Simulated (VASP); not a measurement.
# InAs: relaxed cell and band gap, by functional

InAs, F-43m (no. 216), 2 atoms in the cell.

| Functional | Volume (Å³/atom) | Change from the starting volume (fraction) | Gap, path and mesh (eV) | Time (s) |
|---|---|---|---|---|
| rev-vdW-DF2 | 29.21 | 0.062 | 0.00 | 610 |
| vdW-DF-cx | 28.65 | 0.042 | 0.00 | 585 |
| vdW-DF3-opt1 | 28.65 | 0.042 | 0.00 | 1166 |
| vdW-DF3-opt2 | 29.05 | 0.057 | 0.00 | 1123 |

Limits: A zero gap at this level doesn't show that the crystal is a metal.

## Input of the first row

INCAR.step1:
```
SYSTEM = InAs
PREC = Accurate
ENCUT = 600
EDIFF = 1E-7
ISMEAR = 0
SIGMA = 0.02
LREAL = .False.
LASPH = .True.
GGA_COMPAT = .False.
ALGO = Normal
NELM = 150
ISIF = 3
LWAVE = .False.
LCHARG = .False.
GGA = MK
PARAM1 = 0.1234568
PARAM2 = 0.7114
ZAB_VDW = -1.8867
LUSE_VDW = .True.
AGGAC = 0.0
IBRION = 2
EDIFFG = -0.002
NSW = 60
KPAR = 4
```

INCAR.step2, as INCAR.step1 but for:
```
- NSW = 60
+ NSW = 40
```

INCAR.step3, as INCAR.step2 but for:
```
- ISIF = 3
- IBRION = 2
- EDIFFG = -0.002
- NSW = 40
+ ISIF = 2
+ NBANDS = 16
```

KPOINTS:
```
k-points
0
Gamma
  5 5 5
```

KPOINTS_OPT:
```
path GXWKGLUWLK,UX
8
line-mode
reciprocal
 0.0000000000  0.0000000000  0.0000000000  G
 0.5000000000  0.0000000000  0.5000000000  X

 0.5000000000  0.0000000000  0.5000000000  X
 0.5000000000  0.2500000000  0.7500000000  W

 0.5000000000  0.2500000000  0.7500000000  W
 0.3750000000  0.3750000000  0.7500000000  K

 0.3750000000  0.3750000000  0.7500000000  K
 0.0000000000  0.0000000000  0.0000000000  G

 0.0000000000  0.0000000000  0.0000000000  G
 0.5000000000  0.5000000000  0.5000000000  L

 0.5000000000  0.5000000000  0.5000000000  L
 0.6250000000  0.2500000000  0.6250000000  U

 0.6250000000  0.2500000000  0.6250000000  U
 0.5000000000  0.2500000000  0.7500000000  W

 0.5000000000  0.2500000000  0.7500000000  W
 0.5000000000  0.5000000000  0.5000000000  L

 0.5000000000  0.5000000000  0.5000000000  L
 0.3750000000  0.3750000000  0.7500000000  K

 0.6250000000  0.2500000000  0.6250000000  U
 0.5000000000  0.0000000000  0.5000000000  X
```

POSCAR.step1:
```
InAs
1.0
    0.0000000000      3.0180000000      3.0180000000
    3.0180000000      0.0000000000      3.0180000000
    3.0180000000      3.0180000000      0.0000000000
In As
1 1
Direct
    0.0000000000      0.0000000000      0.0000000000
    0.7500000000      0.7500000000      0.7500000000
```

Commands (each step's output is kept before the next begins):
```
cat potpaw_PBE.64/In_d/POTCAR potpaw_PBE.64/As/POTCAR > POTCAR
cp INCAR.step1 INCAR
cp POSCAR.step1 POSCAR
mpirun -np 4 vasp_std > vasp.out
cp CONTCAR POSCAR
rm WAVECAR CHG
cp INCAR.step2 INCAR
mpirun -np 4 vasp_std > vasp.out
cp CONTCAR POSCAR
rm WAVECAR CHG
cp INCAR.step3 INCAR
mpirun -np 4 vasp_std > vasp.out
```

Changes of the last row against the first:
```
(all steps)
- PARAM2 = 0.7114
+ PARAM2 = 0.58
+ IVDW_NL = 4
```

VASP 6.6.1 took 610 s on 4 cores (Intel Xeon Platinum 8259CL @ 2.50GHz (Skylake/Cascade Lake)), a shared host.
